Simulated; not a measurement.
Computed with an electronic-structure code, DFT PBE, scalar-relativistic, plane waves, PAW. All cells share a 420 eV cutoff and Γ-centred k meshes spaced about 0.3 Å⁻¹ or finer (0.25 for metals, 2π included). No spin polarisation.

This relaxed SiB5 cell comes from a structure search over trial cells.

```
Si B
1.0
     4.31972   -2.98708    0.00000
     4.31972    2.98708    0.00000
    -3.01067    0.00000    4.19059
Si B
2 10
Direct
  0.71358 0.71358 0.89685
  0.28642 0.28642 0.10315
  0.00097 0.00097 0.66460
  0.99903 0.99903 0.33540
  0.01437 0.33705 0.34272
  0.98563 0.66295 0.65728
  0.66295 0.98563 0.65728
  0.33705 0.01437 0.34272
  0.82774 0.30119 0.92361
  0.30119 0.82774 0.92361
  0.69881 0.17226 0.07639
  0.17226 0.69881 0.07639
```

Task: Is this structure dynamically stable?

Result: As far as tested, yes. The phonons at Γ show no imaginary mode. (Phonon run: 8×8×8 k mesh, Gaussian smearing of 0.10 eV.) After random moves of the atoms it relaxes back. Other q points weren't tested. The optical modes at Γ run from 278 to 1063 cm⁻¹. Around Si lie 7 B at 2.09–2.18 Å; B on a site of symmetry m is surrounded by 5 B at 1.69–1.80 Å and 1 Si at 2.17 Å; around B on a site of symmetry 1 lie 5 B at 1.72–1.93 Å and 1 Si at 2.18 Å; around B on a second site of symmetry 1 lie 4 B at 1.70–1.84 Å and 2 Si at 2.09–2.11 Å.

Phonons of metals hang on the k mesh and the smearing.

Wall times, where recorded: PBE cell relaxation (12 atoms), 3.6 min on one thread; PBE phonon run, 8 min on 3 threads. They ran on AMD EPYC 7R43 (Zen 3). Launch command of the longer: `dft run input.yaml --threads 3 --pin off --max-ram 7680MiB --backend cpu --events-out ev --progress --plain --runs-dir out`. Each time covers all that its run computed. The hosts were shared with other jobs. The program was a development build.
